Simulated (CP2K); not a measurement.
TaN:

```xyz
2
Lattice="3.5230 0.0000 0.0000 1.7615 3.0510 0.0000 1.7615 1.0170 2.8765" Properties=species:S:1:pos:R:3 pbc="T T T"
Ta    0.0000    0.0000    0.0000
N     1.7615    1.0170    0.7191
```

The cell comes from a database or a generator and needn't be the stable form of this composition.

Base run:

| Quantity | Value |
| --- | --- |
| Program | CP2K 2026.2 |
| Functional | PBE |
| Potentials or basis | POTENTIAL_UZH Ta GTH-PBE-q13, N GTH-PBE-q5; TZVP-MOLOPT-PBE-GTH basis |
| Density cutoff | 9184 eV |
| k mesh | 9 × 9 × 9 |
| Occupations | fermi-dirac, width 0.05 eV |
| Spin | no spin polarisation |

Its results: band gap on the k mesh none (metal or under the smearing width); pressure -27.3 GPa.

The run is repeated on the same cell with these changes: functional from PBE to WC. What comes out?

Band gap on the k mesh none (metal or under the smearing width); pressure -31.1 GPa.

WC binds more tightly than PBE, so the same cell stands under less pressure.

Caveats: the basis of atomic orbitals isn't converged, which shifts pressures, moduli and gaps; the pressure on the cell as given is tens of GPa (some runs); the potentials were made for another functional, which shifts forces and pressure (some runs).

Wall times with 2 atoms in the input: WC single point, 81 s; PBE single point, 81 s. They ran on one thread of Arm Neoverse V1. Launch command: `OMP_NUM_THREADS=1 cp2k.psmp -i tan_scf.inp -o tan_scf.out`. This isn't a like-for-like benchmark. The hosts were shared with other jobs, which can slow a run.
